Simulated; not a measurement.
Computed with DFT PBE, scalar-relativistic, plane waves, PAW. All cells share a 420 eV cutoff and Γ-centred k meshes spaced at most about 0.3 Å⁻¹ (about 0.25 or finer for metals, 2π included). No spin polarisation.

Temperature and zero-point effects are left out.

Two forms of Sn2TeS3 were relaxed alike.

A.

```
CELL_PARAMETERS angstrom
3.50844 0.00000 0.00000
0.00000 3.50844 0.00000
0.00000 0.00000 10.67449
ATOMIC_POSITIONS crystal
Sn 0.00000 0.00000 0.33176
Sn 0.00000 0.00000 0.66824
Te 0.00000 0.00000 0.00000
S 0.50000 0.50000 0.17728
S 0.50000 0.50000 0.50000
S 0.50000 0.50000 0.82272
```

B.

```
CELL_PARAMETERS angstrom
7.05717 0.00000 0.00000
-3.52859 6.11169 0.00000
0.00000 0.00000 3.51797
ATOMIC_POSITIONS crystal
Sn 0.66667 0.33333 0.00000
Sn 0.33333 0.66667 0.00000
Te 0.00000 0.00000 0.00000
S 0.50000 0.00000 0.50000
S 0.00000 0.50000 0.50000
S 0.50000 0.50000 0.50000
```

Question: Which form is favoured at zero pressure, and by what margin per atom?

Answer: They are level within the accuracy (4 meV/atom apart, with B the lower in these runs). A has space group P4/mmm (No. 123), 21.9 Å³/atom and no gap on its mesh; B has space group P6/mmm (No. 191), 25.3 Å³/atom and no gap. Counting S or Te atoms around Sn (for each partner element, those within 1.25 times its shortest distance or 1.15 times the sum of covalent radii, where it is the nearest in units of that sum or under 1.3; the shortest distance is added where it exceeds 1.18 times the sum of covalent radii), A has Sn 9 from 3.0 Å and B has Sn 6. Even the lower one lies +0.07 eV/atom against the reference forms of the elements (uncorrected), so neither is stable at this level. In A, Sn is surrounded by 8 S at 2.98–3.06 Å, 5 Sn at 3.51–3.59 Å and 1 Te at 3.54 Å; Te has 8 S at 3.12 Å, 4 Te at 3.51 Å and 2 Sn at 3.54 Å; S on a site of symmetry 4mm has 4 Sn at 2.98 Å, 4 Te at 3.12 Å, 5 S at 3.44–3.51 Å and 1 S at 3.78 Å; 1 more site not described. In B, Sn has 6 S at 2.69 Å; Te is surrounded by 2 Te at 3.52 Å and 12 S at 3.94 Å; around S lie 4 Sn at 2.69 Å, 6 S at 3.52–3.53 Å and 4 Te at 3.94 Å. Both come from invented guesses. The lowest form computed isn't among them: it has space group P-3m1 (No. 164), 24.2 Å³/atom and lies 172 meV/atom below the best shown.

For metals, differences of a few meV/atom aren't resolved. Spin–orbit coupling, which can matter for Te, is left out. The zero gap of P4/mmm, P6/mmm may come from the functional, which often closes small gaps. Cells relaxed within their symmetry can be saddle points. Some structure types and database cells were kept out of the candidates from the start, so a known form may be missing.
